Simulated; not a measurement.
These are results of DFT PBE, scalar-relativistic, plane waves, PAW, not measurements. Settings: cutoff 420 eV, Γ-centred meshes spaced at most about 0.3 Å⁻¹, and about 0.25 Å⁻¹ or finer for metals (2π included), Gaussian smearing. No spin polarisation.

Each guess is relaxed in cell and atoms at zero pressure, on a coarse mesh first where it starts far from rest and then on a converged one. The steps can't lower the symmetry of the start, but it can rise. Energies are static (0 K, no zero-point motion).

Two unrelaxed guesses for Na4SrTe3:

A.

```cif
data_structure
_symmetry_space_group_name_H-M 'P-3m1'
_symmetry_Int_Tables_number 164
_cell_length_a 5.1193
_cell_length_b 5.1193
_cell_length_c 9.4239
_cell_angle_alpha 90.000
_cell_angle_beta 90.000
_cell_angle_gamma 120.000
_cell_volume 213.88
loop_
_atom_site_label
_atom_site_type_symbol
_atom_site_symmetry_multiplicity
_atom_site_Wyckoff_symbol
_atom_site_fract_x
_atom_site_fract_y
_atom_site_fract_z
_atom_site_occupancy
Na1 Na 2 c 0.00000 0.00000 0.67168 1
Na2 Na 2 d 0.33333 0.66667 0.32872 1
Sr1 Sr 1 a 0.00000 0.00000 0.00000 1
Te1 Te 3 e 0.50000 0.00000 0.00000 1
```

B.

```cif
data_structure
_symmetry_space_group_name_H-M 'P-43m'
_symmetry_Int_Tables_number 215
_cell_length_a 6.1818
_cell_length_b 6.1818
_cell_length_c 6.1818
_cell_angle_alpha 90.000
_cell_angle_beta 90.000
_cell_angle_gamma 90.000
_cell_volume 236.23
loop_
_atom_site_label
_atom_site_type_symbol
_atom_site_symmetry_multiplicity
_atom_site_Wyckoff_symbol
_atom_site_fract_x
_atom_site_fract_y
_atom_site_fract_z
_atom_site_occupancy
Na1 Na 4 e 0.76239 0.76239 0.23761 1
Sr1 Sr 1 a 0.00000 0.00000 0.00000 1
Te1 Te 3 c 0.00000 0.50000 0.50000 1
```

Problem. Do they relax into the same structure? If not, which is lower?

Solution. No. B ends lower, by 143 meV/atom. A: P-3m1 at 26.7 Å³/atom → P-3m1 at 54.3 Å³/atom; B: P-43m at 29.5 Å³/atom → P-43m at 45.5 Å³/atom. Counting Te atoms around Na and Sr (those within 1.25 times the shortest such distance or 1.15 times the sum of covalent radii, 1.27 where that leaves under three; the shortest distance is added where it exceeds 1.18 times the sum of covalent radii; a slash parts the counts of unlike sites), the end of A has Na 3/6 from 5.1 Å, Sr 6 and the end of B has Na 3, Sr 12 from 5.0 Å. End of A. Conventional cell: a = 6.752 Å, c = 10.997 Å. Around Na on its first site lie 1 Na at 3.30 Å, 1 Sr at 3.85 Å and 3 Na at 4.14 Å; Sr is surrounded by 6 Te at 3.38 Å and 2 Na at 3.85 Å; around Te lie 2 Na at 3.13 Å, 4 Te at 3.38 Å and 2 Sr at 3.38 Å; 1 more site not described. End of B. Conventional cell: a = 7.139 Å. Around Na lie 3 Te at 2.92 Å, 3 Na at 3.61 Å and 1 Sr at 3.97 Å; Sr has 4 Na at 3.97 Å; around Te lie 4 Na at 2.92 Å.

Ends held by symmetry can be saddle points. Spin–orbit coupling, which can matter for Te, is left out.
